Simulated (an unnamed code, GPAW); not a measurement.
# octane-1,8-dithiol between two Ag chains: relaxation, then transmission at several levels, part 2 of 4

Aim: the conductance of octane-1,8-dithiol between two Ag chains after relaxation, and whether geometry, basis or functional moves it most.

GPAW 26.7.0 and the unnamed code; unnamed-code plane waves; relaxation of the junction with the lead ends held; PAW set soft_1 (the session's first sound run).

So far. Step 2 (Relaxing the atoms): The relaxation lowered the energy of the cell by 1.64 eV.

## (3) Plane-wave reference (PBE)

A plane-wave run comes first: its basis does not favour the atoms, so it serves as the reference for the orbital bases.

This step: unnamed-code plane waves; Landauer transmission by layers, zero bias; PAW set soft_1 (unnamed code).

input.yaml

```yaml
crystal:
  lattice:
    - [12.6606483289, 0.0, 0.0]
    - [0.0, 9.5978701865, 0.0]
    - [0.0, 0.0, 47.9992297826]
  atoms:
    - { symbol: Ag, position: [0.5, 0.5, 0.027708778] }
    - { symbol: Ag, position: [0.5, 0.5, 0.0831263339] }
    - { symbol: Ag, position: [0.5, 0.5, 0.1385438898] }
    - { symbol: Ag, position: [0.5, 0.5, 0.1939614457] }
    - { symbol: Ag, position: [0.5, 0.5, 0.2493790016] }
    - { symbol: Ag, position: [0.3657616634, 0.458493949, 0.2905283193] }
    - { symbol: Ag, position: [0.4932424116, 0.5220362862, 0.3330026736] }
    - { symbol: S, position: [0.5251394058, 0.6194116498, 0.3772597402] }
    - { symbol: H, position: [0.5408160575, 0.4023331979, 0.4031196859] }
    - { symbol: C, position: [0.4939597519, 0.4978452741, 0.4056945748] }
    - { symbol: H, position: [0.4101143225, 0.4690133118, 0.4042005176] }
    - { symbol: H, position: [0.6012241912, 0.5961173664, 0.4346378657] }
    - { symbol: C, position: [0.5171231116, 0.5670041711, 0.4338693129] }
    - { symbol: H, position: [0.4723672414, 0.6652020767, 0.4351915835] }
    - { symbol: H, position: [0.5345014201, 0.3760309446, 0.4576668846] }
    - { symbol: C, position: [0.4901581722, 0.4747306569, 0.4590784002] }
    - { symbol: H, position: [0.4058211127, 0.4460939121, 0.4582755085] }
    - { symbol: H, position: [0.5984436786, 0.5728901427, 0.4879492515] }
    - { symbol: C, position: [0.5139816973, 0.5448652572, 0.4871699441] }
    - { symbol: H, position: [0.4702834819, 0.6441433639, 0.4883996403] }
    - { symbol: H, position: [0.5302849607, 0.3558512589, 0.5114213909] }
    - { symbol: C, position: [0.4865887972, 0.4551314563, 0.5126516862] }
    - { symbol: H, position: [0.4021259793, 0.4271092725, 0.5118729916] }
    - { symbol: H, position: [0.5947621922, 0.5538605996, 0.5415498979] }
    - { symbol: C, position: [0.5104185141, 0.5252580204, 0.5407437124] }
    - { symbol: H, position: [0.4660944856, 0.6239734221, 0.5421553746] }
    - { symbol: H, position: [0.5281587659, 0.3347556533, 0.5646219596] }
    - { symbol: C, position: [0.48342603, 0.4329722503, 0.5659484883] }
    - { symbol: H, position: [0.399317528, 0.4038972144, 0.5651789499] }
    - { symbol: H, position: [0.5904465265, 0.5309909787, 0.5956135822] }
    - { symbol: C, position: [0.5066097282, 0.5020981331, 0.5941247495] }
    - { symbol: H, position: [0.4597008914, 0.597549528, 0.5967200381] }
    - { symbol: S, position: [0.4755794958, 0.3803425658, 0.6225413055] }
    - { symbol: Ag, position: [0.5069842624, 0.4779723198, 0.6667912321] }
    - { symbol: Ag, position: [0.633722128, 0.5421303769, 0.7093774532] }
    - { symbol: Ag, position: [0.5, 0.5, 0.7506209984] }
    - { symbol: Ag, position: [0.5, 0.5, 0.8060385543] }
    - { symbol: Ag, position: [0.5, 0.5, 0.8614561102] }
    - { symbol: Ag, position: [0.5, 0.5, 0.9168736661] }
    - { symbol: Ag, position: [0.5, 0.5, 0.972291222] }
kpoints:
  mp_grid: { grid: [1, 1, 2] }
hamiltonian:
  xc: pbe
  pseudopotentials: { kind: paw, paw: { folder: soft_1 } }
scf:
  occupations: { method: fermi_dirac, width: 0.1 }
output:
  transmission:
    leads: [[0, 1]]
    e_range: [-2, 2]
    de: 0.025
    kmesh: [1, 1]
    reduced_basis: true
  write_potential: true
  write_density: true
  volumetric_format: npy
```

The run is started by

```console
$ dft run input.yaml --threads 4 --pin off --max-ram 8192MiB --backend cpu --events-out ev --progress --plain --runs-dir out
```

Numbers of over 12 decimals in the logs are rounded to 6 here.

What it wrote:

```text
[...]
Crystal: 40 atoms, lattice volume = 5832.639 Å³
Basis set: ecut = 420 eV, 113927 PW (Γ)
Bands: 203, of which v1, the nominal top of the filled ones, is band 163 counted from 1 (162 counted from 0)
Symmetry: 1 space group operations
[...]
k-points: 2
[...]
SCF iter   1: F=—  HF=-110335.117943 eV  |F-HF|=—  |Δ(HF+E_count)|=         —  Δρ=2.39e-2  dr2=4.80e1  ethr=3.10e-3  ⟨swp⟩=10.0  Hψ=2074  notcnv=0  defer=18
[...]
SCF iter  16: F=-110319.315440 eV  HF=-110319.315440 eV  |F-HF|=1.56e-8  |Δ(HF+E_count)|=   3.19e-7  Δρ=7.99e-7  dr2=5.13e-8  ethr=3.07e-11  ⟨swp⟩=24.0  Hψ=2659  notcnv=0
SCF 1 converged in 16 iterations: F = -110319.315440 eV  dr2 = 5.13e-8
[...]
transmission: 6 of 60 steps passed
transmission: 12 of 60 steps passed
[...]
transmission: 60 of 60 steps passed
WARN: The output density's exchange-correlation potential varies sharply where the density is thin. Do not read a vacuum level from v_tot or v_xc, or from such a field of the output density. On a cell that repeats whose density bears no net charge and no dipole along the vacuum's axis use v_es (v_loc + v_h of the components); under efield.dipole_correction with no amplitude use v_es + v_field, which holds any externa [...]
SCF converged after 16 iterations
Free energy (F): -110319.315440 eV
[...]
Internal energy: -110319.010217 eV  (E = F + TS)
E sigma→0 (E₀):  -110319.162828 eV
Entropy (-TS):   -0.305223 eV (-7.631 meV/atom)
Fermi energy:    -3.832345 eV
[...]
--- Band table (eV) ---
  k-point 0: bands = [... 159 lower, -4.4106, -4.1518, -4.0581, -4.0144, -3.7338, -3.2753, -2.6837, -1.9748, ... 36 higher]
  k-point 1: bands = [... 159 lower, -4.4196, -4.1483, -4.0573, -4.0139, -3.7367, -3.2735, -2.6848, -1.9742, ... 36 higher]
--- Transmission ---
  basis      : 1071 plane waves across, 60 finite elements along
  points     : 1, standing for a mesh of 1 x 1
  filling    : by the input's occupations and mesh, since the crystals that have channels conduct as metals do. If one of these is a semiconductor, that mesh has misplaced its level
  energies   : 161 from -2.000000 to 2.000000 eV about the Fermi level, 0.025000 eV apart; the leads are filled to 0.000000 eV, and channels, transmission and decay are at 0.000000 eV
  crystal 0  : Ag1, at the sites [0, 1], period 2.6600 Å, over 26.60 Å; its Hamiltonian steps by up to 8.9 meV
    offset         : up to 0.0000 Å between an atom of the period and one for which it stands
    filled         : 27.3 meV over the level at which it is neutral
    channels       : 1.000000e0 a spin
    conductance    : 6.3762e13 S/m² at 300 K; may be off by some 0.0 % by where its bands' edges are placed, 0.0 % from the distance to neutral
  junction   : crystal 0 to crystal 0, 0.70 to 46.04 Å
    transmission   : 1.996505e-4 a spin
    conductance    : 1.2717e10 S/m² at 300 K (1.2701e10 on every other energy)
    error estimate : 0.1 % from the energy spacing and 0.0 % from band edges of the leads and from resonances (wavevectors taken as independent; lower de), 5.7 % from the steps of its leads' Hamiltonians or their offsets (lay more layers), 8.0 % from the distance to neutral
    resistance     : 7.8617e1 Ω µm² beyond half of each lead's own
```

The job ended after 2 h (4 threads of Intel Xeon Platinum 8259CL at 2.50GHz (Skylake/Cascade Lake), shared host; peak memory 7.1 GiB; 6 h of CPU time).

This step gave:

| Property | Result |
| --- | --- |
| free energy | -110319.3154 eV |
| lead level | 0 eV from the Fermi level |
| transmission at the Fermi level (one spin) | 2.00e-4 |
| open channels of the lead at the Fermi level (one spin) | 1 |
| step of the potential along the lead | 8.9 meV |
| offset of the lead | 0 Å |
| filling of the lead less its bulk value, in size | 27.3 meV |
| conductance | 1.99e-4 G₀ |

One spin. Transmission, zone mean against energy, zero at the Fermi level:

```
energy (eV)  transmission, zone mean
     -2.000                   7.2e-6
     -1.900                   4.2e-7
     -1.800                   4.2e-8
     -1.700                        0
     -1.600                        0
     -1.500                        0
     -1.400                        0
     -1.300                        0
     -1.200                        0
     -1.100                   5.7e-5
     -1.000                  0.00307
     -0.900                   0.0499
     -0.850                   0.0959
     -0.800                   0.0713
     -0.700                   0.0141
     -0.600                  0.00393
     -0.500                  0.00169
     -0.400                   9.2e-4
     -0.300                   4.6e-4
     -0.200                   1.0e-4
     -0.100                   2.6e-4
      0.000                   2.0e-4
      0.100                   1.4e-4
      0.200                   9.8e-5
      0.300                   6.8e-5
      0.400                   4.9e-5
      0.500                   3.6e-5
      0.600                   2.6e-5
      0.700                   2.0e-5
      0.800                   1.5e-5
      0.900                   1.2e-5
      1.000                   9.5e-6
      1.100                   7.5e-6
      1.200                   6.0e-6
      1.300                   4.9e-6
      1.400                   3.9e-6
      1.500                   3.2e-6
      1.600                   2.6e-6
      1.700                   2.1e-6
      1.800                   1.8e-6
      1.900                   1.5e-6
      2.000                   1.2e-6
```

One spin. Table of open channels, zone mean by energy, zero at the Fermi level:

```
energy (eV)  open channels, zone mean
     -2.000                         3
     -1.800                         1
     -1.600                         0
     -1.400                         0
     -1.200                         0
     -1.000                         1
     -0.800                         1
     -0.600                         1
     -0.400                         1
     -0.200                         1
      0.000                         1
      0.200                         1
      0.400                         1
      0.600                         1
      0.800                         1
      1.000                         1
      1.200                         1
      1.400                         1
      1.600                         1
      1.800                         1
      2.000                         1
```

Crystal 0, spin -, k parallel (0, 0); distinct values, listed up to 1.5 1/Å. Im kz of the slowest decaying states against energy, zero at the Fermi level:

```csv
energy (eV),decay 1 (Å⁻¹),decay 2 (Å⁻¹),decay 3 (Å⁻¹),decay 4 (Å⁻¹)
-2.000,0.580,0.780,1.31,1.34
-1.800,0.199,0.199,0.508,0.874
-1.600,0.203,0.284,0.285,0.425
-1.400,0.300,0.322,0.342,0.342
-1.200,0.171,0.373,0.385,0.385
-1.000,0.418,0.418,0.434,1.10
-0.800,0.443,0.444,0.487,1.13
-0.600,0.464,0.464,0.534,1.17
-0.400,0.479,0.480,0.576,1.15
-0.200,0.491,0.491,0.614,1.13
0.000,0.499,0.500,0.648,1.11
0.200,0.504,0.504,0.679,1.09
0.400,0.505,0.506,0.707,1.07
0.600,0.503,0.504,0.733,1.04
0.800,0.499,0.500,0.756,1.02
1.000,0.491,0.492,0.777,0.991
1.200,0.479,0.482,0.797,0.964
1.400,0.465,0.467,0.814,0.935
1.600,0.446,0.450,0.831,0.906
1.800,0.423,0.428,0.846,0.876
2.000,0.396,0.402,0.845,0.860
```

Crystal 0, spin -, k parallel (0, 0). Table of Re kz of states that move upwards by energy, zero at the Fermi level:

```csv
energy (eV),channel 1 (Å⁻¹),channel 2 (Å⁻¹),channel 3 (Å⁻¹)
-2.000,-0.0919,-0.0918,0.945
-1.800,1.10,-,-
-1.600,-,-,-
-1.400,-,-,-
-1.200,-,-,-
-1.000,0.207,-,-
-0.800,0.334,-,-
-0.600,0.421,-,-
-0.400,0.490,-,-
-0.200,0.547,-,-
0.000,0.597,-,-
0.200,0.641,-,-
0.400,0.681,-,-
0.600,0.717,-,-
0.800,0.751,-,-
1.000,0.782,-,-
1.200,0.812,-,-
1.400,0.840,-,-
1.600,0.867,-,-
1.800,0.893,-,-
2.000,0.918,-,-
```

The electrostatic potential energy of an electron (with the applied field's), less the Fermi level, planar mean oscillates, so the rows of the table below give means over windows of 1 Å about each position, cut where the curve ends. Its first 14 maxima inside the range that stand out by 2 % of the span (Å: eV): 2.7: 4.88, 5.3: 4.85, 8.0: 4.83, 10.7: 4.73, 12.9: 4.35, 15.0: 4.45, 17.2: 4.87, 18.8: 4.55, 20.1: 4.66, 21.5: 4.43, 22.7: 4.58, 24.0: 4.43, 25.3: 4.58, 26.5: 4.43. Its first 14 minima: 1.3: 4.16, 4.1: 4.16, 6.7: 4.13, 9.5: 4.09, 12.1: 3.94, 13.8: 3.95, 15.7: 4.07, 18.2: 4.26, 19.4: 4.00, 20.9: 3.92, 22.1: 3.91, 23.4: 3.88, 24.6: 3.88, 25.9: 3.91.

The electrostatic potential energy of an electron (with the applied field's), less the Fermi level, planar mean by z; means over each step:

z (Å), electrostatic potential energy of an electron (with the applied field's), less the Fermi level, planar mean (eV) and a bar from the least value:
```
        0       4.79 ##############################
        1       4.28 ###########
        2       4.48 ###################
        3       4.69 ##########################
        4       4.19 ########
        5       4.68 ##########################
        6       4.43 #################
        7       4.25 ##########
        8       4.75 ############################
        9       4.20 ########
       10       4.39 ###############
       11       4.51 ####################
       12       3.98 
       13       4.21 ########
       14       3.98 
       15       4.30 ############
       16       4.13 ######
       17       4.69 ##########################
       18       4.35 ##############
       19       4.32 #############
       20       4.43 #################
       21       4.16 #######
       22       4.13 ######
       23       4.28 ###########
       24       4.19 ########
       25       4.28 ###########
       26       4.13 ######
       27       4.16 #######
       28       4.43 #################
       29       4.32 #############
       30       4.36 ##############
       31       4.69 ##########################
       32       4.13 ######
       33       4.31 ############
       34       3.98 
       35       4.21 #########
       36       3.98 
       37       4.52 ####################
       38       4.39 ###############
       39       4.20 ########
       40       4.75 ############################
       41       4.25 ##########
       42       4.43 #################
       43       4.68 ##########################
       44       4.19 ########
       45       4.69 ##########################
       46       4.48 ###################
       47       4.28 ###########
```

The valence density, planar mean oscillates, so the rows of the table below give means over windows of 2 Å about each position, cut where the curve ends. Its first 14 maxima inside the range that stand out by 2 % of the span (Å: e/Å³): 1.3: 0.159, 4.0: 0.159, 6.7: 0.159, 9.3: 0.159, 12.0: 0.159, 13.9: 0.160, 16.0: 0.159, 19.4: 0.0476, 20.9: 0.0475, 21.9: 0.0472, 23.4: 0.0471, 24.6: 0.0470, 26.1: 0.0471, 27.1: 0.0475. Its first 14 minima: 2.7: 0.00751, 5.3: 0.00744, 8.0: 0.00758, 10.7: 0.00748, 12.9: 0.0200, 15.0: 0.0170, 17.0: 0.0155, 20.1: 0.0263, 21.5: 0.0359, 22.7: 0.0272, 24.0: 0.0350, 25.3: 0.0273, 26.5: 0.0359, 27.9: 0.0263.

Valence density, planar mean against z; means over each step:

z (Å), valence density, planar mean (e/Å³) and a bar from the least value:
```
        0      0.033 ###
        2      0.063 #####################
        4      0.075 ############################
        6      0.064 ######################
        8      0.033 ###
       10      0.062 #####################
       12      0.077 #############################
       14      0.078 ##############################
       16      0.077 #############################
       18      0.029 
       20      0.038 ######
       22      0.038 #####
       24      0.041 #######
       26      0.038 #####
       28      0.038 ######
       30      0.029 
       32      0.077 #############################
       34      0.078 ##############################
       36      0.077 #############################
       38      0.062 #####################
       40      0.033 ###
       42      0.064 ######################
       44      0.075 ############################
       46      0.063 #####################
```

The largest of the program's own error estimates on the conductance is 8 %. T at the Fermi level is 2.0e-4 of 1 open channels a spin.

[end of part 2 of 4]

[Logs are printed without paths, hosts, clocks, repeated set-up lines and the standing remarks that a program may print on its own settings, such as how far it seeks lower states.]

[Hosts, paths, dates, database ids (printed as entryN), source tags and the programs' standing remarks are cut or masked in the printed files.]
